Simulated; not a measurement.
**A decomposition energy, worked out: TiW2C3**

Theory: DFT PBE, scalar-relativistic, plane waves, PAW. All cells share a 420 eV cutoff and Γ-centred k meshes spaced at most about 0.3 Å⁻¹ (about 0.25 or finer for metals, 2π included). No spin polarisation.

Formation energies are uncorrected and refer to the elements' standard structures at the same level.

These are static total energies at zero pressure. Spin–orbit coupling, which can matter for W, is left out. The reference form of C is held partly by dispersion forces, which this level lacks.

A trial structure of TiW2C3 (reached from: Ti and W ordered on rock salt sites; relaxed: space group I4/mmm (No. 139), a = 3.087 Å, c = 13.054 Å) has a formation energy of -0.193 eV/atom. At its composition the lowest mixture among the elements and 8 reference phases computed alike (others may be missing) consists of these:

```tsv
phase	source	ΔE_f (eV/atom)
TiC (Fm-3m)	textbook type	-0.831
WC (P-6m2)	Materials Project	-0.145
```

**Question.** Write the balanced decomposition and find its energy per atom, per formula unit and per mole of formula units.

**Answer.** Balancing Ti, W and C gives TiW2C3 → TiC + 2 WC. The left side holds 6 atoms, and the products take 2/6 (TiC) and 4/6 (WC) of them. The mixture therefore lies at 2/6 × (-0.831) + 4/6 × (-0.145) = -0.374 eV/atom. The reaction energy is -0.374 − (-0.193) = -0.181 eV/atom. Times 6 atoms that is -1.086 eV per TiW2C3, and times 96.485 it is -105 kJ per mole of TiW2C3. Decomposition is downhill, so the trial structure is unstable against this mixture.
